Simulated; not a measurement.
## Fe, fcc: geometry optimisation

These are results of DFT, RPBE, plane waves (420 eV) with PAW, scalar-relativistic, not measurements. The PAW files were generated under PBE, with cores re-solved for the functional.

k-point mesh 15×15×15, Fermi-Dirac smearing 0.05 eV, starting moments 2.50 μB. Cell and atoms relax.

Starting structure:

```yaml
crystal:
  lattice:
    - [0.0, 1.8057818448, 1.8057818448]
    - [1.8057818448, 0.0, 1.8057818448]
    - [1.8057818448, 1.8057818448, 0.0]
  atoms:
    - { symbol: Fe, position: [0.0, 0.0, 0.0], spin: 2.5 }
hamiltonian:
  xc: rpbe
  pseudopotentials:
    kind: paw
    paw:
      Fe: "pseudopotentials/Fe.paw"
basis:
  ecutwfc: 420
  fft_grid_basis: typed
kpoints:
  mp_grid: { grid: [15, 15, 15], shift: [0, 0, 0] }
magnetization:
  spin_polarized: true
scf:
  occupations: { method: fermi_dirac, width: 0.05 }
relax:
  max_steps: 60
  f_tol: 0.01
  cell: {}
```

Problem. What cell does the relaxation end in?

Solution. Fm-3m (spin ignored) with a = 3.680 Å; 12.46 Å³ per atom against 11.78 at the start (5.8 %).

Problem. How much energy does the relaxation gain?

Solution. 20.8 meV per atom.

Problem. Which magnetic state does it end in?

Solution. ferromagnetic, net 2.65 μB per atom; moments 2.71 μB.

The RPBE relaxation behind this took 6.9 s of wall time on 2 threads (processor not recorded). The program was a development build.
